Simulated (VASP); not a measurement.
# As: electric field gradients, by functional

As, R-3m (no. 166), 2 atoms in the cell.

| Functional | Vzz of As (V/Å²) |
|---|---|
| PBE | -44.44 |
| HSE06 | -65.63 |
| PBE0 | -68.93 |
| B3LYP | -71.91 |

## Input of the first row

INCAR:
```
ALGO = Normal
EDIFF = 1E-7
ENCUT = 350
GGA = PE
ISMEAR = 0
KPAR = 2
LASPH = True
LCHARG = False
LEFG = True
LREAL = False
LWAVE = False
NELM = 120
PREC = Accurate
QUAD_EFG = 314
SIGMA = 0.02
```

KPOINTS:
```
k-points
0
Gamma
  5 5 5
```

POSCAR:
```
As
1.0
    1.8807968987      1.0858785957      3.5140619945
   -1.8807968987      1.0858785957      3.5140619945
    0.0000000000     -2.1717571915      3.5140619945
As
2
Direct
    0.2260000000      0.2260000000      0.2260000000
    0.7740000000      0.7740000000      0.7740000000
```

Commands:
```
cat potpaw_PBE.64/As/POTCAR > POTCAR
mpirun -np 2 vasp_std > vasp.out
```

VASP 6.6.1 took 3.1 s on 2 cores (Intel Xeon Platinum 8488C (Sapphire Rapids)), a shared host.
